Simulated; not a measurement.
Method: DFT PBE, scalar-relativistic, plane waves, PAW, and for the lanthanide a 4f-in-core norm-conserving potential. Settings: cutoff 690 eV, Γ-centred meshes spaced at most about 0.3 Å⁻¹, and about 0.25 Å⁻¹ or finer for metals (2π included), Gaussian smearing. No spin polarisation.

The zero of energy is the elements' standard structures at the same level (N₂ as a molecule); no fitted shifts are applied.

All energies are static (0 K, no zero-point motion). Larger cells and other orderings weren't all tried, so the list isn't exhaustive.

A search for Ho2BN3 gave 4 distinct relaxed structures. Coordination counts N atoms around B and Ho (those within 1.25 times the shortest such distance or 1.15 times the sum of covalent radii, 1.27 where that leaves under three; a plus sign parts nearer from farther groups; the shortest distance is added where it exceeds 1.18 times the sum of covalent radii; a slash parts the counts of unlike sites). Cells relaxed within their symmetry can be saddle points.

Question: Which structure of Ho2BN3 came out lowest?

Answer: The one with space group Cmmm (No. 65), reached from: TbCo2Ni3 type (Cmmm). It has a = 6.156 Å, b = 7.638 Å, c = 3.592 Å, 14.1 Å³/atom, no gap on the mesh. Around Ho lie 6 N at 2.43–2.45 Å; B has 2 N at 1.34 Å; around N on a site of symmetry mmm lie 4 Ho at 2.45 Å; N on a site of symmetry m2m is surrounded by 1 B at 1.34 Å and 4 Ho at 2.43 Å. Its energy over the elements is −1.00 eV/atom. A negative formation energy is needed for stability but isn't enough: competing phases decide. An observed structure of this formula, if there is one, may be missing.

Space group Cmmm (No. 65). a = 6.156 Å, b = 7.638 Å, c = 3.592 Å, α = 90.00°, β = 90.00°, γ = 90.00°
```tsv
atom	site	symmetry	x	y	z
Ho	4f	..2/m	0.2500	0.7500	0.5000
B	2a	mmm	0.0000	0.0000	0.0000
N	2c	mmm	0.5000	0.0000	0.5000
N	4i	m2m	0.5000	0.6754	0.0000
```

Question: How much higher is the P6/mmm structure with 47.0 Å³/atom and coordination Ho 3, B 6 from 3.6 Å (reached from: random cell)?

Answer: 2.41 eV/atom. It has no gap on its mesh.

Question: How much higher is the P4/mmm structure with 14.1 Å³/atom and coordination Ho 4+2/4+8, B 4 from 2.1 Å (reached from: random cell)?

Answer: 1.47 eV/atom. It has no gap on its mesh.

Some candidate types were left out of the draw beforehand, so a known form may be missing.

The lanthanide is trivalent by construction, without f bands, f moments or other valences. The reference runs of the other elements, and any phases without the lanthanide, used 420 eV, which shifts energies against them by under 10 meV/atom. The lanthanide's reference is the lowest of its hcp, dhcp and fcc cells.
